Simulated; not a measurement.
This Al₄CoRu₃ structure is the end of a relaxation. The cell was found from a structure generator's guess, not taken from experiment.

Method: DFT PBE, scalar-relativistic, plane waves, PAW. Cutoff 420 eV, Γ-centred mesh, Gaussian smearing, no spin polarisation.

```
Al Co Ru
1.0
     4.19935    0.00000    0.00000
     0.00000    4.19935    0.00000
     0.00000    0.00000    5.95317
Al Co Ru
4 1 3
Direct
  0.50000 0.00000 0.74599
  0.00000 0.50000 0.74599
  0.50000 0.00000 0.25401
  0.00000 0.50000 0.25401
  0.00000 0.00000 0.50000
  0.00000 0.00000 0.00000
  0.50000 0.50000 0.00000
  0.50000 0.50000 0.50000
```

The zero of energy is the elements' standard structures at the same level; no fitted shifts are applied.

(1) Find its symmetry and describe it.

(2) What is its formation energy per atom?

(3) Is it a metal?

## Answers

(1) P4/mmm (No. 123). Conventional cell: a = 4.199 Å, c = 5.953 Å. Around Al lie 2 Co at 2.56 Å, 6 Ru at 2.56–2.59 Å and 6 Al at 2.93–3.02 Å; Co has 8 Al at 2.56 Å and 6 Ru at 2.97–2.98 Å; Ru on its first site has 8 Al at 2.59 Å, 4 Ru at 2.97 Å and 2 Co at 2.98 Å; Ru on its second site has 8 Al at 2.59 Å and 6 Ru at 2.97–2.98 Å; 1 more site not described.

(2) −0.63 eV/atom. It lies below the elements, which doesn't yet make it stable against other compounds or structures.

(3) Yes, bands cross the Fermi level on the 10×10×6 mesh.

The last run used a 10×10×6 mesh (in the run's order of axes) for its 8-atom cell and Gaussian smearing of 0.10 eV. Trial moments died out on the coarse mesh, so the last step has no spin; another magnetic start might hold. A later test with randomly moved atoms came back to the same energy, though modes that don't fit the test's cell weren't probed.

Wall time of the runs with 8 atoms in the input, where recorded: PBE single point, 15 s; PBE cell relaxation (2 runs), 55 to 63 s each. They ran on one thread of Intel Xeon 6975P-C (Granite Rapids). Launch command: `dft run input.yaml --threads 1 --pin off --max-ram 2560MiB --backend cpu --events-out ev --progress --plain --runs-dir out`. The times give a sense of scale, and aren't a controlled comparison. The hosts were shared with other jobs. The program was a development build.
